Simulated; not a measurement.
Notes on Ta$_{4}$Bi$_{8}$PdAu$_{3}$

```yaml
crystal:
  lattice:
    - [8.11119, -0.14730, -0.02621]
    - [-0.11320, 6.25095, -0.01628]
    - [-3.51764, 0.04539, 6.75162]
  atoms:
    - { symbol: Ta, position: [0.47350, 0.48308, 0.18856] }
    - { symbol: Ta, position: [0.49770, 0.99682, 0.29585] }
    - { symbol: Ta, position: [0.50131, 0.49801, 0.80793] }
    - { symbol: Ta, position: [0.48292, 0.01527, 0.69666] }
    - { symbol: Bi, position: [0.18337, 0.74680, 0.10375] }
    - { symbol: Bi, position: [0.81175, 0.24744, 0.42390] }
    - { symbol: Bi, position: [0.80030, 0.26021, 0.90188] }
    - { symbol: Bi, position: [0.18991, 0.74835, 0.58819] }
    - { symbol: Bi, position: [0.74767, 0.73653, 0.64669] }
    - { symbol: Bi, position: [0.27691, 0.24148, 0.86942] }
    - { symbol: Bi, position: [0.28253, 0.22898, 0.36931] }
    - { symbol: Bi, position: [0.72630, 0.76082, 0.13025] }
    - { symbol: Au, position: [0.41008, 0.62943, 0.44112] }
    - { symbol: Pd, position: [0.61581, 0.16848, 0.05886] }
    - { symbol: Au, position: [0.60367, 0.35369, 0.56813] }
    - { symbol: Au, position: [0.40650, 0.83737, 0.94938] }
```

Single point with PBE, collinear spin. Cutoff 420 eV, PAW datasets, 3×3×3 (shifted by 0.5, 0.5, 0.5 steps) k mesh, methfessel-paxton filling (width 0.1704 eV).

The state carries no moments; the state need not be the lowest.

(1) Where is the largest force?

(2) Metal or insulator?

(3) Which element gives electrons and which takes them?

(4) Is the cell too large or too small?

Origin: a cell with a point defect, so it need not be a known compound. Caveats: the k mesh is coarse if the cell is a metal; atoms or cell far from equilibrium; wide smearing.

## Answers

(1) The largest is on Au13: 11.17 eV/Å, components (-7.66, 8.13, -0.09). It makes 156° with the line to a nearest neighbour, Au15 at 2.26 Å, pointing away from it.

(2) It is a metal, with about 8.5 states/eV a cell as the mean within 0.25 eV of the Fermi level, mostly Ta d (42 %) and Bi p (41 %).

(3) Bader charges in e: Ta +0.88 to +0.94, Bi -0.12 to +0.13, Pd -0.84, Au -1.11 to -1.00. In the mean Ta gives up most and Au takes most.

(4) The pressure is 55.1 GPa (compression positive), so with the atoms held at these fractions the cell would first expand; the forces are large, so a full relaxation may end otherwise. The principal stresses 46.2, 55.1, 63.9 GPa differ, so its shape would change too.

The run behind this (16 atoms in its input) took 4.1 min (wall time) on 2 threads (processor not recorded). The program was a development build.
